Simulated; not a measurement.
Nb2O5 under strain — ⁹³Nb nuclear quadrupole resonance

Cell: a COD entry, relaxed with PBE at fixed cell and then changed (z compressed by 2 %, ions relaxed).

```
Nb O
1.0
     6.36500   -2.44000    0.00000
     6.36500    2.44000    0.00000
    -1.44372    0.00000    5.26190
Nb O
4 10
Cartesian
  7.0553 1.2711 3.9269
  3.5091 1.2711 3.9660
  4.2310 -1.2711 1.3350
  7.7771 -1.2711 1.2959
  4.2228 -0.2912 2.8529
  6.3416 -0.2912 5.0400
  7.0635 0.2912 2.4090
  4.9447 0.2912 0.2219
  8.8530 0.3694 4.5807
  1.7114 0.3694 3.3121
  2.4333 -0.3694 0.6812
  9.5749 -0.3694 1.9498
  5.2822 1.9855 3.9464
  6.0041 -1.9855 1.3155
```

Atoms are numbered from 1 in the order listed; like atoms form one site, named after its first atom.

Level of theory: DFT, PBE, plane waves and PAW, scalar-relativistic, 420 eV cutoff, Γ-centred 5×5×5 k-points, Fermi–Dirac smearing 0.02 eV.

⁹³Nb: I = 9/2, Q = -320.0 mb (year-2017 value). Static lattice, zero field.

Task: At which frequencies do the ⁹³Nb NQR lines lie?

Result: For I = 9/2 and η = 0 the lines are |C_Q|/24 times 1, 2, 3 and 4; η shifts the lowest up most. At large η the states mix, and weaker lines appear at sums of the main ones; lines under 5 % of the strongest are left out.

| site | atoms | V_zz (10²¹ V/m²) | C_Q (MHz) | η | line frequencies (MHz) |
| --- | --- | --- | --- | --- | --- |
| Nb | 1, 2, 3, 4 | 7.00 | -54.1 | 0.25 | 3.25, 4.27, 6.69, 7.52, 8.98 |

Without spin–orbit coupling (the program notes it for Nb) the gradients can shift by some per cent, and by up to a factor of two, as the program warns. At this changed cell the PBE pressure is 8 GPa.

The relaxation (6 steps) took 24 s of wall time (88 s of CPU time) and 0.89 GiB at its peak, on 4 threads of Intel Xeon Platinum 8488C (Sapphire Rapids) (x86_64; 16 cores open to the job, memory cap 8.0 GiB, no GPU), a shared host with a load of 0.3 a core.
